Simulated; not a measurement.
**GeCl2: one candidate of a structure search**

Aim: relax a trial structure of GeCl2 and see where it ends, then test the end with a random kick.

Computed with an electronic-structure code (DFT PBE+D3(BJ), scalar-relativistic, plane waves, PAW, unless a step's input says otherwise).

## Step 1: Starting point

Symmetry: P-1, No. 2, triclinic system. The conventional cell has a = 4.335 Å, b = 6.135 Å, c = 6.638 Å, α = 78.87°, β = 78.04°, γ = 69.80°. Ge (site symmetry 1) is surrounded by 3 Cl at 2.33 to 2.54 Å. Around Cl (site symmetry 1) lie 1 Ge at 2.33 Å. Cl (site symmetry 1) is surrounded by 2 Ge at 2.45 to 2.54 Å.

Structure file:

```xyz
6
Lattice="4.3346 0.0000 0.0000 2.1189 5.7578 0.0000 1.3759 0.8597 6.4371" Properties=species:S:1:pos:R:3 pbc="T T T"
Ge    4.7903    3.1432    1.7142
Ge    3.0391    3.4743    4.7229
Cl    6.3294    4.8167    2.2459
Cl    5.8021    4.9834    5.8392
Cl    2.0273    1.6341    0.5979
Cl    1.5000    1.8008    4.1912
```

The start is the relaxed end of an invented cell (made as: close-packed anion layers stacked AB|C, with sites between them filled layer by layer (R-3m, No. 166)), taken up again for a closer look.

## Step 2: A first look at the guess

input.yaml reads:

```yaml
crystal:
  lattice:
    - [4.3345733, 0.0, 0.0]
    - [2.1189195, 5.757764, 0.0]
    - [1.3759081, 0.8597174, 6.4371089]
  atoms:
    - { symbol: Ge, position: [0.773183, 0.506145, 0.266303] }
    - { symbol: Ge, position: [0.226817, 0.493855, 0.733697] }
    - { symbol: Cl, position: [0.965979, 0.784458, 0.348906] }
    - { symbol: Cl, position: [0.693749, 0.730059, 0.907109] }
    - { symbol: Cl, position: [0.306251, 0.269941, 0.092891] }
    - { symbol: Cl, position: [0.034021, 0.215542, 0.651094] }
basis:
  ecutwfc: 420
kpoints:
  mp_grid: { grid: [4, 4, 4] }
hamiltonian:
  xc: pbe
  dispersion: d3bj
scf:
  occupations: { method: gaussian, width: 0.1 }
  lower_state_search: "off"
output:
  forces: true
  stress: true
  eigenvalues: true
```

Started as:

```sh
> dft run input.yaml --threads 4 --pin off --max-ram 8192MiB --backend cpu --events-out ev --progress --plain --runs-dir out
```

Log:

```text
Warning: RAYON_NUM_THREADS=4 ignored (pool sized by the plan → 4); use --threads N
Engine: dft, aarch64-unknown-linux-gnu
Pseudopotentials: kind: paw
Pseudopotential: Ge, paw, valence charge 14, recommended cutoff 420 eV (normal), Ge.paw
Pseudopotential: Cl, paw, valence charge 7, recommended cutoff 420 eV (normal), Cl.paw
Functional definition: PBE
  parameter kappa = 0.804
  parameter beta = 0.06672455060314922
  exchange = pbe_x(kappa = kappa, mu = beta*pi^2/3)
  correlation = pbe_c(beta = beta)
Crystal: 6 atoms, lattice volume = 160.654 Å³
Basis set: ecut = 420 eV, 3149 PW (Γ), exchange–correlation on 60×90×90 points (8 copies of the dense FFT grid, shifted against one another)
Bands: 34, of which v1, the nominal top of the filled ones, is band 28 counted from 1 (27 counted from 0)
Symmetry: 2 space group operations
Space group: P-1 (ITA 2), of the structure as read, at distance tolerance 5.4e-5 Å
k-points: 36 of 64
Non-local potential: Ge, projectors of the file, l = 0: 2, l = 1: 2, l = 2: 3, l = 3: 1
Non-local potential: Cl, projectors of the file, l = 0: 2, l = 1: 2, l = 2: 2
PAW form: soft (Blöchl's): semilocal exchange-correlation on the pseudo side does not see the compensation charge
PAW one-centre angular grid: Ge, 590 points (default); XC on 64 Gauss nodes
PAW one-centre angular grid: Cl, 110 points (default); XC on 64 Gauss nodes
Initial density: superposition of atomic densities (neutral atoms: chi_scale 0, normalization atom), corrected by the library's trained network
Initial wavefunctions: pseudopotential atomic-orbital guess
Functional: x = pbe(κ = 0.804, μ = 0.2195149727645171), c = pbe(β = 0.06672455060314922)
SCF iter   1: F=—  HF=-12913.894654 eV  |F-HF|=—  |Δ(HF+E_count)|=         —  Δρ=1.44e-3  dr2=4.39e-3  ethr=1.77e-3  ⟨swp⟩=6.6  Hψ=5175  notcnv=0
preconditioner: auto → Resta (q_TF=auto, 2.289 Å⁻¹)  ε∞=4.2  [insulator: Δε(μ)=3.017 eV  Ē_g=9.840 eV  σ=0.100 eV  W_gap=1.00  n_scr=36 (ndim 8)  ℏωp=17.6 eV  f_vac=0.090  D(μ)=0.00/eV (n_scr^D=0)  ε∞_Penn≈4.2]
SCF iter   2: F=—  HF=-12913.892525 eV  |F-HF|=—  |Δ(HF+E_count)|=   2.13e-3  Δρ=7.76e-4  dr2=9.64e-4  ethr=7.83e-6  ⟨swp⟩=2.1  Hψ=2515  notcnv=0
SCF iter   3: F=—  HF=-12913.892718 eV  |F-HF|=—  |Δ(HF+E_count)|=   1.93e-4  Δρ=3.02e-4  dr2=1.87e-4  ethr=1.72e-6  ⟨swp⟩=2.0  Hψ=2179  notcnv=0
automatic band count: iteration 3 solves 33 bands in place of 34: the levels show a gap, and the empty bands left out lie too high to hold charge; the band table lists the bands solved (type scf.n_extra_bands for more)
SCF iter   4: F=—  HF=-12913.892738 eV  |F-HF|=—  |Δ(HF+E_count)|=   2.02e-5  Δρ=1.12e-4  dr2=2.92e-5  ethr=3.34e-7  ⟨swp⟩=2.0  Hψ=2180  notcnv=0
SCF iter   5: F=—  HF=-12913.892770 eV  |F-HF|=—  |Δ(HF+E_count)|=   3.18e-5  Δρ=3.23e-5  dr2=2.50e-6  ethr=5.21e-8  ⟨swp⟩=2.0  Hψ=2180  notcnv=0
SCF iter   6: F=—  HF=-12913.892772 eV  |F-HF|=—  |Δ(HF+E_count)|=   2.36e-6  Δρ=1.01e-5  dr2=2.70e-7  ethr=4.46e-9  ⟨swp⟩=2.0  Hψ=2180  notcnv=0
SCF iter   7: F=-12913.892772 eV  HF=-12913.892772 eV  |F-HF|=2.44e-8  |Δ(HF+E_count)|=   2.78e-7  Δρ=2.68e-6  dr2=1.68e-8  ethr=1.79e-10  ⟨swp⟩=7.1  Hψ=4761  notcnv=0
SCF 1 converged in 7 iterations: F = -12913.892772 eV  dr2 = 1.68e-8
SCF converged after 7 iterations
Free energy (F): -12913.892772 eV
Harris-Foulkes:  -12913.892772 eV  (|F-HF|=2.44e-8)
Internal energy: -12913.892772 eV  (E = F + TS)
E sigma→0 (E₀):  -12913.892772 eV
Fermi energy:    4.052148 eV
--- Per-component energies (eV) ---
  E_band       = -517.586103
  E_kinetic    = 859.083043
  E_local      = -6884.141699  (includes V_loc(G=0)·N_el)
  E_nonlocal   = 939.945203
  E_hartree    = 2884.711160
  E_xc         = -576.993545
  E_vxc        = -612.985176  (∫ρ·V_xc dr)
  E_paw        = -6663.563293  (= ΣΔE_a)
  E_vpaw       = -588.909502  (= ΣTr[D̂ρ^β])
  E_aug_tail   = 0.000973  (compensation charges beyond the density's cutoff)
  E_ewald      = -3471.696047
  E_disp       = -1.238568  (pairwise vdW)
  E_smearing   = -0.000000  (= −TS)
  E_closure    = -0.000000  (closes the sum)
  Σ components = -12913.892772   (vs F -12913.892772, Δ=0.00e0)
--- Forces (eV/Å), atoms counted from 1 ---
  atom   1  Ge    -0.00003028    -0.00788300     0.00034564
  atom   2  Ge     0.00003028     0.00788300    -0.00034564
  atom   3  Cl     0.00159561     0.00591983     0.00031613
  atom   4  Cl    -0.00010511    -0.00078294    -0.00141981
  atom   5  Cl     0.00010511     0.00078294     0.00141981
  atom   6  Cl    -0.00159561    -0.00591983    -0.00031613
  max |Σ_I F_I| component: 0.00e0 eV/Å
--- Stress (GPa, compression-positive) ---
        0.020638       0.018190       0.005805
        0.018191       0.004734       0.004789
        0.005806       0.004789       0.015642
  P = ⅓ Tr σ = 0.0137 GPa (0.137 kbar)
--- Band table (eV; the first three rows and the last of 36) ---
  k-point 0: bands = ["-21.1529", "-21.1448", "-21.1428", "-21.1400", "-21.1102", "-21.1015", "-21.1009", "-21.0974", "-21.0779", "-21.0752", "-12.2845", "-11.3382", "-11.2402", "-11.2011", "-4.4448", "-3.9623", "-1.2415", "-0.6947", "-0.1747", "0.0771", "0.5227", "0.6185", "0.8311", "1.1269", "1.2494", "1.3162", "1.5898", "2.3860", "5.7592", "6.4682", "7.0660", "7.3967", "7.6475"]
  k-point 1: bands = ["-21.1522", "-21.1452", "-21.1424", "-21.1402", "-21.1085", "-21.1016", "-21.1009", "-21.0994", "-21.0775", "-21.0755", "-12.2242", "-11.4501", "-11.3078", "-11.1032", "-4.4158", "-3.8967", "-1.0541", "-0.6885", "-0.3366", "0.0043", "0.4384", "0.6448", "0.8708", "0.9392", "1.1690", "1.4396", "1.7299", "2.2851", "5.8727", "6.2625", "6.9301", "7.4516", "7.5841"]
  k-point 2: bands = ["-21.1514", "-21.1459", "-21.1415", "-21.1408", "-21.1049", "-21.1033", "-21.1017", "-21.1009", "-21.0766", "-21.0763", "-12.1445", "-11.5930", "-11.2888", "-11.0800", "-4.3891", "-3.8266", "-0.7098", "-0.6476", "-0.4915", "-0.2979", "0.3603", "0.5838", "0.7913", "1.0424", "1.2252", "1.3472", "1.9756", "2.1031", "5.6889", "6.6364", "6.7942", "7.2672", "7.4337"]
  k-point 35: bands = ["-21.1537", "-21.1459", "-21.1419", "-21.1398", "-21.1118", "-21.1014", "-21.0994", "-21.0972", "-21.0777", "-21.0745", "-11.9115", "-11.4893", "-11.2883", "-11.1319", "-4.4975", "-4.3862", "-1.4738", "-0.8752", "-0.7611", "-0.3708", "0.2653", "0.5577", "0.9252", "0.9372", "1.2472", "1.3297", "2.2242", "2.2408", "6.1412", "6.9174", "7.3198", "7.7801", "8.0254"]
```

It took 3 s on 4 threads of Arm Neoverse V1, shared host; peak memory 0.53 GiB.

Read-out: pressure 0.0 GPa, largest force 0.01 eV/Å, gap on this mesh 3.02 eV. The relaxation goes to the converged mesh at once.

## Step 3: Relaxation on the finer mesh

input.yaml: that of step 2 with these lines changed.

```diff
@@ -15,3 +15,3 @@
 kpoints:
-  mp_grid: { grid: [4, 4, 4] }
+  mp_grid: { grid: [6, 4, 4] }
 hamiltonian:
@@ -20,4 +20,3 @@
 scf:
-  occupations: { method: gaussian, width: 0.1 }
-  lower_state_search: "off"
+  occupations: { method: gaussian, width: 0.02 }
 output:
@@ -26 +25,6 @@
   eigenvalues: true
+relax:
+  adjacent_minimum: "off"
+  f_tol: 0.01
+  max_steps: 80
+  cell: { stress_tol: 0.05 }
```

Started as:

```sh
> dft run input.yaml --threads 4 --pin off --max-ram 8192MiB --backend cpu --events-out ev --progress --plain --runs-dir out
```

Log (excerpt; [...] marks lines left out):

```text
Warning: RAYON_NUM_THREADS=4 ignored (pool sized by the plan → 4); use --threads N
[...]
[... 4 set-up lines as earlier in the session ...]
[...]
Crystal: 6 atoms, lattice volume = 160.654 Å³
Basis set: ecut = 420 eV, 3149 PW (Γ), exchange–correlation on 60×90×90 points (8 copies of the dense FFT grid, shifted against one another)
Bands: 34, of which v1, the nominal top of the filled ones, is band 28 counted from 1 (27 counted from 0)
[... 2 set-up lines as earlier in the session ...]
k-points: 52 of 96
[...]
SCF iter   1: F=—  HF=-12913.894920 eV  |F-HF|=—  |Δ(HF+E_count)|=         —  Δρ=1.44e-3  dr2=4.40e-3  ethr=1.77e-3  ⟨swp⟩=7.3  Hψ=7767  notcnv=0
[...]
        0.017009       0.018495       0.005109
        0.018495       0.003399       0.002307
        0.005109       0.002307       0.016036
  P = ⅓ Tr σ = 0.0121 GPa (0.121 kbar)
--- Band table (eV; the first three rows and the last of 52) ---
[...]
--- Relaxed structure (1 steps of the walk, 1 accepted, 1 SCFs on fresh bases) ---
  F+E_penalty+E_count = -12913.89309696 eV   max|allowed force component| = 7.993e-3 eV/Å   (the final SCF, on the basis selected at the relaxed cell)
  cell:  # Å, volume = 160.6538 Å³
    - [4.3345733, 0.0, 0.0]
    - [2.1189195, 5.757764, 0.0]
    - [1.3759081, 0.8597174, 6.4371089]
  atoms:
    - { symbol: Ge, position: [0.7731829999999997, 0.5061450000000001, 0.266303] }
    - { symbol: Ge, position: [0.22681699999999996, 0.4938550000000001, 0.7336970000000002] }
    - { symbol: Cl, position: [0.9659789999999999, 0.7844580000000001, 0.348906] }
    - { symbol: Cl, position: [0.693749, 0.730059, 0.9071090000000002] }
    - { symbol: Cl, position: [0.306251, 0.269941, 0.09289100000000002] }
    - { symbol: Cl, position: [0.03402099999999994, 0.21554200000000004, 0.6510940000000001] }
```

Wall time 10 s (4 threads of Arm Neoverse V1, shared host); peak memory 0.6 GiB.

Relaxation path:

```csv
step,E - E(step 1) (eV/cell),largest force component (eV/Å),pressure (GPa),volume (Å³)
1,0.0000,0.0080,0.01,160.65
2,0.0000,0.0080,0.01,160.65
```

Step 1 is the start. Step 2 repeats the geometry before it on a plane-wave basis chosen anew for that cell, so its energy need not be comparable with the rows above.

|  | before | after | change |
| --- | --- | --- | --- |
| a (Å) | 4.335 | 4.335 | 0.0 % |
| b (Å) | 6.135 | 6.135 | 0.0 % |
| c (Å) | 6.638 | 6.638 | 0.0 % |
| volume (Å³/atom) | 26.78 | 26.78 | 0.0 % |
| shortest distance (Å) | 2.335 | 2.335 | 0.0 % |
| space group (0.01 Å) | P-1 | P-1 | same |

Forces and stress were held to the start's 2 operations: a distortion of lower symmetry was not tested.

## Step 4: Reference for the kick test

input.yaml reads:

```yaml
crystal:
  lattice:
    - [2.1189195, 5.757764, 0.0]
    - [1.3759081, 0.8597174, 6.4371089]
    - [8.6691466, 0.0, 0.0]
  atoms:
    - { symbol: Ge, position: [0.506145, 0.266303, 0.3865915] }
    - { symbol: Ge, position: [0.506145, 0.266303, 0.8865915] }
    - { symbol: Ge, position: [0.493855, 0.733697, 0.1134085] }
    - { symbol: Ge, position: [0.493855, 0.733697, 0.6134085] }
    - { symbol: Cl, position: [0.784458, 0.348906, 0.4829895] }
    - { symbol: Cl, position: [0.784458, 0.348906, 0.9829895] }
    - { symbol: Cl, position: [0.730059, 0.907109, 0.3468745] }
    - { symbol: Cl, position: [0.730059, 0.907109, 0.8468745] }
    - { symbol: Cl, position: [0.269941, 0.092891, 0.1531255] }
    - { symbol: Cl, position: [0.269941, 0.092891, 0.6531255] }
    - { symbol: Cl, position: [0.215542, 0.651094, 0.0170105] }
    - { symbol: Cl, position: [0.215542, 0.651094, 0.5170105] }
basis:
  ecutwfc: 420
kpoints:
  mp_grid: { grid: [4, 2, 2] }
hamiltonian:
  xc: pbe
  dispersion: d3bj
scf:
  occupations: { method: gaussian, width: 0.1 }
  lower_state_search: "off"
output:
  forces: true
  stress: true
  eigenvalues: true
```

Started as:

```sh
> dft run input.yaml --threads 4 --pin off --max-ram 8192MiB --backend cpu --events-out ev --progress --plain --runs-dir out
```

Log (excerpt; [...] marks lines left out):

```text
Warning: RAYON_NUM_THREADS=4 ignored (pool sized by the plan → 4); use --threads N
[...]
[... 4 set-up lines as earlier in the session ...]
[...]
Crystal: 12 atoms, lattice volume = 321.308 Å³
Basis set: ecut = 420 eV, 6295 PW (Γ), exchange–correlation on 90×90×120 points (8 copies of the dense FFT grid, shifted against one another)
Bands: 68, of which v1, the nominal top of the filled ones, is band 56 counted from 1 (55 counted from 0)
Symmetry: 4 space group operations
Space group: P-1 (ITA 2), of the structure as read, at distance tolerance 6.8e-5 Å
k-points: 12 of 16
[...]
SCF iter   1: F=—  HF=-25827.780945 eV  |F-HF|=—  |Δ(HF+E_count)|=         —  Δρ=1.45e-3  dr2=8.64e-3  ethr=1.77e-3  ⟨swp⟩=7.5  Hψ=3243  notcnv=0
[...]
SCF iter   7: F=-25827.777455 eV  HF=-25827.777455 eV  |F-HF|=3.63e-8  |Δ(HF+E_count)|=   5.46e-7  Δρ=2.71e-6  dr2=3.40e-8  ethr=8.93e-11  ⟨swp⟩=9.2  Hψ=3132  notcnv=0
[...]
SCF converged after 7 iterations
Free energy (F): -25827.777455 eV
[...]
E sigma→0 (E₀):  -25827.777455 eV
Fermi energy:    4.012578 eV
[...]
--- Forces (eV/Å), atoms counted from 1 ---
  atom   1  Ge    -0.00218513    -0.00623029    -0.00045997
  atom   2  Ge    -0.00218513    -0.00623029    -0.00045997
  atom   3  Ge     0.00218513     0.00623029     0.00045997
  atom   4  Ge     0.00218513     0.00623029     0.00045997
  atom   5  Cl     0.00842535     0.00964851     0.00280644
  atom   6  Cl     0.00842535     0.00964851     0.00280644
  atom   7  Cl    -0.00205340    -0.00050645     0.01155589
  atom   8  Cl    -0.00205340    -0.00050645     0.01155589
[...]
--- Stress (GPa, compression-positive) ---
        0.066454       0.029643      -0.027045
        0.029643       0.026164       0.046578
       -0.027045       0.046578       0.019333
  P = ⅓ Tr σ = 0.0373 GPa (0.373 kbar)
--- Band table (eV; the first three rows and the last of 12) ---
[...]
```

It took 4.4 s on 4 threads of Arm Neoverse V1, shared host; peak memory 0.9 GiB.

The cell holds 12 atoms, 2 times the relaxed one.

(Part 1 of 2 ends here.)
